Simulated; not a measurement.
5 guesses for GaAs4 and where they end

Method: DFT PBE, scalar-relativistic, plane waves, PAW. All cells share a 420 eV cutoff and Γ-centred k meshes spaced at most about 0.3 Å⁻¹ (about 0.25 or finer for metals, 2π included). No spin polarisation in the final relaxations.

Each guess was relaxed in cell and atoms at zero pressure, within the symmetry of its start. Temperature and zero-point effects are left out. Coordination counts As atoms around Ga (those within 1.25 times the shortest such distance or 1.15 times the sum of covalent radii, 1.27 where that leaves under three; a plus sign parts nearer from farther groups; the shortest distance is added where it exceeds 1.18 times the sum of covalent radii).

```
guess    made from  start group  V start (Å³/atom)  end group  V end (Å³/atom)  coordination at the end  gap on mesh (eV)  E over the lowest end (meV/atom)
    1   NiHg4 type        Im-3m               21.8      Im-3m             22.3                     Ga 8                 0                               176
    2  random cell        Pm-3m               26.4          ?                ?                        ?                 ?                                 ?
    3  random cell       P4/mmm               24.8     P4/mmm             23.7                     Ga 2                 0                                 0
    4   SrAl4 type       I4/mmm               26.9     I4/mmm             22.5        Ga 2+8 from 3.0 Å                 0                                17
    5  random cell       P6/mmm               24.0     P6/mmm             28.1                     Ga 2                 0                               385
```

Guess 2 as it starts:

```
Ga As
1.0
     5.09404    0.00000    0.00000
     0.00000    5.09404    0.00000
     0.00000    0.00000    5.09404
Ga As
1 4
Direct
  0.50000 0.50000 0.50000
  0.50000 0.00000 0.00000
  0.00000 0.50000 0.00000
  0.00000 0.00000 0.50000
  0.00000 0.00000 0.00000
```

Question: Fill in the missing row: what does this guess relax into, and where does it rank?

Answer: It ends in space group Pm-3m (No. 221), with a = 5.010 Å, 25.2 Å³/atom and no gap. It lies 0.51 eV/atom over the lowest end, above guess 5 and so the highest of the set. Counting As atoms around Ga, this end has Ga 12+8 from 3.5 Å and the lowest (guess 3) has Ga 2. This end holds As–As bonds in all directions (shortest 2.51 Å); the lowest (guess 3) holds As–As pairs (shortest 2.54 Å).

```cif
data_structure
_symmetry_space_group_name_H-M 'P 1'
_symmetry_Int_Tables_number 1
_cell_length_a 5.0104
_cell_length_b 5.0104
_cell_length_c 5.0104
_cell_angle_alpha 90.000
_cell_angle_beta 90.000
_cell_angle_gamma 90.000
_cell_volume 125.78
loop_
_atom_site_label
_atom_site_type_symbol
_atom_site_fract_x
_atom_site_fract_y
_atom_site_fract_z
_atom_site_occupancy
Ga1 Ga 0.50000 0.50000 0.50000 1
As1 As 0.50000 0.00000 0.00000 1
As2 As 0.00000 0.50000 0.00000 1
As3 As 0.00000 0.00000 0.50000 1
As4 As 0.00000 0.00000 0.00000 1
```

Energies over the elements count from the elements' standard structures at the same level, with no fitted energy shifts.

Question: Is the lowest end bound against the elements?

Answer: No: its formation energy is +0.22 eV/atom. A positive value: parting into the elements would lower its energy.

In P4/mmm, I4/mmm, Im-3m, P6/mmm, Pm-3m an odd number of electrons in the primitive cell allows no gap without spin; a larger cell or a magnetic state could open one. A magnetic state wasn't ruled out in cells without spin, among them P4/mmm, I4/mmm, Im-3m, P6/mmm, Pm-3m. The reference form of As is held partly by dispersion forces, which this level lacks. Cells relaxed within their symmetry can be saddle points. A lower structure may well exist outside this small set. Some candidate types were left out of the draw beforehand, so a known form may be missing.

Guess 2 keeps its cubic framework and contracts slightly, but ends highest in energy. Its As–As contacts are of ordinary single-bond length, yet the corner As has six of them in an octahedron and the edge As two in a line. Arsenic normally prefers three pyramidal bonds and a lone pair. Gallium, with its nearest As at 3.5 Å, sits in an oversized cage with little covalent Ga–As bonding. These two features together probably account for the high energy.

Neither density nor Ga coordination alone explains the ranking: guess 1 is the densest end but not the lowest, and twofold Ga occurs both in the lowest end and in guess 5. None of the ends has the tetrahedral Ga of zinc-blende GaAs, where sp3 bonding satisfies both elements. The positive formation energy therefore fits the familiar chemistry, in which GaAs is the stable compound and excess arsenic separates. Since GaAs is itself bound against the elements, decomposition into GaAs and arsenic should be more favourable still.

Time and hardware: 5 of the runs behind this (PBE cell relaxation; inputs of 5 atoms) needed 1.7 to 8.6 min of wall time each (median 3.8 min), on one thread of Intel Xeon at 2.5 GHz (Skylake/Cascade Lake). Launch command: `dft run input.yaml --threads 1 --pin off --max-ram 2560MiB --backend cpu --events-out ev --progress --plain --runs-dir out`. The hosts were shared, and the program was a development build.
